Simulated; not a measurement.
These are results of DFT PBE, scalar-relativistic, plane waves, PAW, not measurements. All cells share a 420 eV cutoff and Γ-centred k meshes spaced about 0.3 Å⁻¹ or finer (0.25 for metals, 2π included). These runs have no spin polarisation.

Temperature and zero-point effects are left out.

Two relaxed structures of Ti2SeS:

A.

```xyz
8
Lattice="3.3854 0.0000 0.0000 0.0000 6.3940 0.0000 0.0000 0.0000 6.0584" Properties=species:S:1:pos:R:3 pbc="T T T"
Ti    0.0000    1.5486    1.8062
Ti    1.6927    1.4817    4.2439
Ti    0.0000    4.9123    1.2147
Ti    1.6927    4.8453    4.8354
Se    0.0000    3.0223    5.5762
Se    1.6927    3.3717    2.5470
S     1.6927    0.1708    0.4905
S     0.0000    6.2232    3.5197
```

B.

```xyz
4
Lattice="1.7948 1.0362 5.9904 -1.7948 1.0362 5.9904 0.0000 -2.0724 5.9904" Properties=species:S:1:pos:R:3 pbc="T T T"
Ti    0.0000    0.0000    4.8080
Ti    0.0000    0.0000   13.1633
Se    0.0000    0.0000    8.9857
S     0.0000    0.0000    0.0000
```

Task: Which is lower in energy, and by how much?

Result: A is lower, by 115 meV/atom. A has space group Pmn2_1 (No. 31), 16.4 Å³/atom and no gap on its mesh; B has Se and S ordered on rock salt sites, space group R-3m (No. 166), 16.7 Å³/atom and no gap. In A, around Ti on its first site lie 3 S at 2.43–2.55 Å, 3 Se at 2.60–2.72 Å and 3 Ti at 2.97–3.09 Å; Se is surrounded by 6 Ti at 2.54–2.72 Å; around S lie 6 Ti at 2.43–2.65 Å; 1 more site not described. In B, Ti has 3 S at 2.39 Å and 3 Se at 2.75 Å; around Se lie 6 Ti at 2.75 Å; S is surrounded by 6 Ti at 2.39 Å. Both come from trial cells of a structure search, whose lowest cell (P-6m2, 16.0 Å³/atom) lies 45 meV/atom below the lower of the two.

Trial moments fell under 0.15 μB along the way in Pmn2_1 and R-3m; another start might hold them. Cells relaxed within their symmetry can be saddle points. Some structure types and database cells were kept out of the candidates from the start, so a known form may be missing.

Run times: 5 of the runs behind this (PBE cell relaxation; inputs of 4 to 8 atoms) needed 77 s to 9 min of wall time each (median 2.5 min), on one thread of Intel Xeon at 2.5 GHz (Skylake/Cascade Lake). Launch command: `dft run input.yaml --threads 1 --pin off --max-ram 2560MiB --backend cpu --events-out ev --progress --plain --runs-dir out`. The hosts were shared, so the times are rough. The program was a development build.
